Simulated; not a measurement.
## Relaxing beryllium (A15)

Computed with DFT, BLYP, plane waves (420 eV) with PAW, scalar-relativistic. The PAW files were generated under PBE, with cores re-solved for the functional.

k-point mesh 6×6×6, Fermi-Dirac smearing 0.1 eV, no spin polarisation. Cell and atoms relax.

Starting structure:

```yaml
crystal:
  lattice:
    - [4.01869, 0.00000, 0.00000]
    - [0.00000, 4.01869, 0.00000]
    - [0.00000, 0.00000, 4.01869]
  atoms:
    - { symbol: Be, position: [0.00000, 0.00000, 0.00000] }
    - { symbol: Be, position: [0.50000, 0.50000, 0.50000] }
    - { symbol: Be, position: [0.25000, 0.00000, 0.50000] }
    - { symbol: Be, position: [0.75000, 0.00000, 0.50000] }
    - { symbol: Be, position: [0.50000, 0.25000, 0.00000] }
    - { symbol: Be, position: [0.50000, 0.75000, 0.00000] }
    - { symbol: Be, position: [0.00000, 0.50000, 0.25000] }
    - { symbol: Be, position: [0.00000, 0.50000, 0.75000] }
```

Task: What cell does the relaxation end in?

Result: Pm-3n with a = 4.019 Å; 8.11 Å³ per atom against 8.11 at the start (0.0 %).

Task: How much energy does the relaxation gain?

Result: 0.0 meV per atom.

Path of the relaxation (the plane waves are chosen anew near the end, which can shift the energy a little):

```csv
step,E − E(final) (meV/atom),V (Å³/atom),P (GPa),max force (eV/Å)
0,0.00,8.113,-0.05,0.000
1,0.00,8.113,-0.05,0.000
```

Time and hardware: the BLYP relaxation behind this (8 atoms in its input) needed 0.98 s (wall time) on 4 threads of Arm Neoverse V1, with a peak memory of 0.34 GiB. Command: `dft run input.yaml --threads 4 --pin off --max-ram 8192MiB --backend cpu --events-out ev --progress --plain --runs-dir out`. The host was shared with other jobs. The program was a development build.
